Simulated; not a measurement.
Band structure of CaI₂

```
Ca I
1.0
     4.54396    0.00000    0.00000
    -2.27198    3.93518    0.00000
     0.00000    0.00000    7.86883
Ca I
1 2
Direct
  0.00000 0.00000 0.00000
  0.33333 0.66667 0.22402
  0.66667 0.33333 0.77598
```

Atom numbers follow the list: Ca1, I2, I3.

The cell was built from the CdI2 type and relaxed in the same program, and has space group P-3m1; it needn't be a known or the stable phase.

Spin–orbit coupling is left out, though it moves levels of the heavy atoms by tenths of an eV or more.

All numbers below come from DFT, PBE, all-electron LAPW, scalar-relativistic.

The runs use a Γ-centred 11×11×6 k mesh, Fermi–Dirac smearing of 0.03 eV, basis error target 1 meV/atom, no spin polarisation.

Points in fractions of the reciprocal vectors of this cell: Γ (0, 0, 0), M (0.5, 0, 0), K (0.333, 0.333, 0), A (0, 0, 0.5), L (0.5, 0, 0.5), H (0.333, 0.333, 0.5). The path joins them by straight lines in the order Γ–M–K–Γ–A–L–H–A–L; legs that retrace an earlier one aren't tabulated. Energies are in eV from the top of the valence band.

(1) Metal or insulator at this level of theory?

(2) Tabulate bands 27 to 33, counted from the lowest band of the run, along the path.

Results:

(1) An insulator or semiconductor: gap 3.90 eV, indirect from Γ to M (0.5, 0, 0).

(2) 
| k (1/Å) | point | band 27 | band 28 | band 29 | band 30 | band 31 | band 32 | band 33 |
| --- | --- | --- | --- | --- | --- | --- | --- | --- |
| 0.00 | Γ | -0.65 | -0.04 | 0.00 | 0.00 | 4.37 | 4.65 | 4.65 |
| 0.11 |  | -0.65 | -0.13 | -0.03 | -0.02 | 4.50 | 4.64 | 4.70 |
| 0.23 |  | -0.67 | -0.46 | -0.12 | -0.02 | 4.44 | 4.84 | 4.90 |
| 0.34 |  | -0.82 | -0.69 | -0.24 | -0.09 | 4.30 | 5.00 | 5.02 |
| 0.46 |  | -1.06 | -0.70 | -0.36 | -0.21 | 4.14 | 5.15 | 5.22 |
| 0.57 |  | -1.08 | -0.71 | -0.48 | -0.37 | 4.01 | 5.32 | 5.39 |
| 0.68 |  | -0.95 | -0.70 | -0.57 | -0.54 | 3.93 | 5.40 | 5.51 |
| 0.80 | M | -0.84 | -0.68 | -0.67 | -0.61 | 3.90 | 5.40 | 5.56 |
| 0.86 |  | -0.84 | -0.73 | -0.65 | -0.63 | 3.94 | 5.38 | 5.52 |
| 0.93 |  | -0.84 | -0.83 | -0.67 | -0.64 | 4.06 | 5.35 | 5.44 |
| 1.00 |  | -0.98 | -0.82 | -0.74 | -0.64 | 4.23 | 5.30 | 5.37 |
| 1.06 |  | -1.14 | -0.81 | -0.81 | -0.65 | 4.43 | 5.23 | 5.32 |
| 1.13 |  | -1.30 | -0.88 | -0.79 | -0.66 | 4.62 | 5.15 | 5.27 |
| 1.19 |  | -1.43 | -0.93 | -0.76 | -0.69 | 4.78 | 5.10 | 5.21 |
| 1.26 | K | -1.49 | -0.95 | -0.72 | -0.72 | 4.84 | 5.13 | 5.13 |
| 1.39 |  | -1.34 | -0.88 | -0.84 | -0.61 | 4.77 | 4.96 | 5.31 |
| 1.52 |  | -1.16 | -0.95 | -0.73 | -0.45 | 4.69 | 4.78 | 5.40 |
| 1.65 |  | -1.15 | -0.87 | -0.54 | -0.28 | 4.64 | 4.64 | 5.44 |
| 1.79 |  | -0.97 | -0.75 | -0.34 | -0.12 | 4.57 | 4.65 | 5.21 |
| 1.92 |  | -0.69 | -0.57 | -0.17 | -0.03 | 4.55 | 4.65 | 4.98 |
| 2.05 |  | -0.66 | -0.17 | -0.04 | -0.02 | 4.55 | 4.60 | 4.74 |
| 2.18 | Γ | -0.65 | -0.04 | 0.00 | 0.00 | 4.37 | 4.65 | 4.65 |
| 2.24 |  | -0.65 | -0.06 | 0.00 | 0.00 | 4.39 | 4.64 | 4.64 |
| 2.30 |  | -0.65 | -0.13 | 0.00 | 0.00 | 4.44 | 4.64 | 4.64 |
| 2.35 |  | -0.64 | -0.23 | -0.01 | -0.01 | 4.49 | 4.64 | 4.64 |
| 2.41 |  | -0.64 | -0.35 | -0.02 | -0.02 | 4.53 | 4.64 | 4.64 |
| 2.47 |  | -0.64 | -0.46 | -0.02 | -0.02 | 4.54 | 4.64 | 4.64 |
| 2.52 |  | -0.63 | -0.54 | -0.03 | -0.03 | 4.55 | 4.63 | 4.63 |
| 2.58 | A | -0.63 | -0.57 | -0.03 | -0.03 | 4.55 | 4.63 | 4.63 |
| 2.69 |  | -0.64 | -0.43 | -0.14 | -0.06 | 4.56 | 4.68 | 4.69 |
| 2.81 |  | -0.65 | -0.41 | -0.33 | -0.14 | 4.44 | 4.83 | 4.92 |
| 2.92 |  | -0.69 | -0.67 | -0.30 | -0.26 | 4.28 | 5.03 | 5.09 |
| 3.04 |  | -0.83 | -0.68 | -0.39 | -0.34 | 4.13 | 5.20 | 5.23 |
| 3.15 |  | -0.81 | -0.69 | -0.50 | -0.42 | 4.02 | 5.30 | 5.40 |
| 3.26 |  | -0.73 | -0.68 | -0.59 | -0.51 | 3.95 | 5.38 | 5.51 |
| 3.38 | L | -0.67 | -0.66 | -0.63 | -0.59 | 3.92 | 5.39 | 5.55 |
| 3.44 |  | -0.72 | -0.68 | -0.60 | -0.59 | 3.96 | 5.40 | 5.51 |
| 3.51 |  | -0.83 | -0.73 | -0.59 | -0.58 | 4.07 | 5.40 | 5.44 |
| 3.58 |  | -0.98 | -0.81 | -0.59 | -0.57 | 4.22 | 5.37 | 5.39 |
| 3.64 |  | -1.16 | -0.89 | -0.59 | -0.56 | 4.41 | 5.30 | 5.33 |
| 3.71 |  | -1.33 | -0.97 | -0.59 | -0.56 | 4.61 | 5.21 | 5.26 |
| 3.77 |  | -1.49 | -1.02 | -0.58 | -0.56 | 4.82 | 5.11 | 5.17 |
| 3.84 | H | -1.59 | -1.05 | -0.57 | -0.57 | 4.96 | 5.06 | 5.06 |
| 3.97 |  | -1.38 | -0.97 | -0.62 | -0.52 | 4.83 | 4.85 | 5.38 |
| 4.10 |  | -1.13 | -0.79 | -0.71 | -0.44 | 4.65 | 4.74 | 5.47 |
| 4.23 |  | -0.94 | -0.76 | -0.58 | -0.36 | 4.53 | 4.70 | 5.46 |
| 4.37 |  | -0.78 | -0.72 | -0.37 | -0.30 | 4.50 | 4.68 | 5.36 |
| 4.50 |  | -0.67 | -0.50 | -0.31 | -0.19 | 4.53 | 4.65 | 5.09 |
| 4.63 |  | -0.64 | -0.41 | -0.17 | -0.07 | 4.59 | 4.61 | 4.76 |
| 4.76 | A | -0.63 | -0.57 | -0.03 | -0.03 | 4.55 | 4.63 | 4.63 |

Cost: the run behind this (3 atoms in its input) needed 29 s on one thread of Intel Xeon 6975P-C (Granite Rapids), with a peak memory of 0.59 GiB. The command was `dft run input.yaml --threads 1 --pin off --max-ram 4096MiB --backend cpu --events-out ev --progress --plain --runs-dir out`. The host was shared, so the time is rough. The program was a development build.
